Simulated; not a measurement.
Below is a relaxed structure of CuSn3. The cell was found from a structure generator's guess, not taken from experiment.

Computed with DFT PBE, scalar-relativistic, plane waves, PAW. Cutoff 420 eV, Γ-centred mesh, Gaussian smearing, no spin polarisation.

```
CELL_PARAMETERS angstrom
4.78003 0.00000 0.00000
0.00000 4.78003 0.00000
0.00000 0.00000 5.24200
ATOMIC_POSITIONS crystal
Cu 0.50000 0.50000 0.50000
Sn 0.00000 0.00000 0.00000
Sn 0.50000 0.00000 0.33430
Sn 0.00000 0.50000 0.66570
```

Formation energies are uncorrected and refer to the elements' standard structures at the same level. The references include grey tin.

(1) Find its symmetry and describe it.

(2) What is its formation energy per atom?

(3) Is it a metal?

## Answers

(1) P-4m2 (No. 115). Conventional cell: a = 4.780 Å, c = 5.242 Å. Cu is surrounded by 4 Sn at 2.54 Å; around Sn on a site of symmetry -4m2 lie 4 Sn at 2.96 Å; Sn on a site of symmetry 2mm is surrounded by 2 Cu at 2.54 Å and 2 Sn at 2.96 Å.

(2) +0.23 eV/atom. It can't be a ground state, since the elements alone are lower.

(3) Yes, bands cross the Fermi level on the 10×10×10 mesh.

The last run used a 10×10×10 mesh for its 4-atom cell and Gaussian smearing of 0.10 eV. Symmetry constrained the relaxation, so the result can be a saddle point. Another cell of CuSn3 relaxed alike, in P4/mmm, lies 119 meV/atom lower, so this cell isn't the stable form at this level.

Wall times with 4 atoms in the input, where recorded: PBE single point, 5.3 s; PBE cell relaxation (4 runs), 66 s to 4.2 min each. They ran on one thread of Intel Xeon Platinum 8259CL (Skylake/Cascade Lake). Launch command: `dft run input.yaml --threads 1 --pin off --max-ram 2560MiB --backend cpu --events-out ev --progress --plain --runs-dir out`. Each time covers all that its run computed. The hosts were shared, so the times are rough. The program was a development build.
